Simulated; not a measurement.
# ThPt2Si2 (ThCr2Si2 type): a single-point run

Aim: a sound single-point run of ThPt2Si2 (ThCr2Si2 type). The structure is shown as the input types it.

Program: an electronic-structure code. Level of theory: Kohn-Sham DFT, with the functional, basis and potentials that each input names (as first typed). These are calculated values, not measurements.

1 further run of the same task is left out (it didn't finish).

## Step 1: The system as given

The structure is tetragonal, space group I4/mmm (No. 139). The conventional cell has a = 4.269 Å, b = 4.269 Å, c = 9.960 Å, α = 90.00°, β = 90.00°, γ = 90.00°. Around Th (site symmetry 4/mmm) lie 8 Si at 3.24 Å and 8 Pt at 3.28 Å. Around Pt (site symmetry -4m2) lie 4 Si at 2.50 Å. Si (site symmetry 4mm) is surrounded by 1 Si at 2.38 Å and 4 Pt at 2.50 Å and 4 Th at 3.24 Å.

Structure file:

```xyz
5
Lattice="-2.1346 2.1346 4.9800 2.1346 -2.1346 4.9800 2.1346 2.1346 -4.9800" Properties=species:S:1:pos:R:3 pbc="T T T"
Th    0.0000    0.0000    0.0000
Pt    0.0000    2.1346    2.4900
Pt    2.1346    0.0000    2.4900
Si    0.0000    0.0000    3.7901
Si    0.0000    0.0000    6.1699
```

## Step 2: The run

File input.yaml:

```yaml
crystal:
  lattice:
    - [-2.1345915867, 2.1345915867, 4.9800245699]
    - [2.1345915867, -2.1345915867, 4.9800245699]
    - [2.1345915867, 2.1345915867, -4.9800245699]
  atoms:
    - { symbol: Th, position: [0.0, 0.0, 0.0] }
    - { symbol: Pt, position: [0.75, 0.25, 0.5] }
    - { symbol: Pt, position: [0.25, 0.75, 0.5] }
    - { symbol: Si, position: [0.3805320454, 0.3805320454, 0.0] }
    - { symbol: Si, position: [0.6194679546, 0.6194679546, 0.0] }
basis:
  ecutwfc: 420
  ecutrho_ratio: 4
kpoints:
  mp_grid: { grid: [10, 10, 10] }
hamiltonian:
  xc: pbe
  hubbard: { sites: [{ species: Pt, l: d, u_eff: 20.0 }] }
scf:
  occupations: { method: gaussian, width: 0.05 }
  max_iter: 80
output:
  forces: true
  stress: true
```

On the command line:

```sh
dft run input.yaml --threads 4 --pin off --max-ram 8192MiB --backend cpu --events-out ev --progress --plain --runs-dir out
```

**Question.** How will this run end, and is anything wrong with its input?

This run ends as converged, with warnings (filled band counts differ across k points). That alone doesn't make the input a sound one.

In the input, hamiltonian.hubbard.sites is [{species: Pt, l: d, u_eff: 20.0}]. A U of this value distorts the shell's occupations and the levels near the Fermi energy.

The test: delete hamiltonian.hubbard.sites.

Of two timed runs behind this (inputs of 5 atoms), the shorter took 7.7 s of wall time and the longer 39 s, on 4 threads of Arm Neoverse V1. For example: PBE single point, 39 s. The hosts were shared, so the times are rough. The program was a development build.
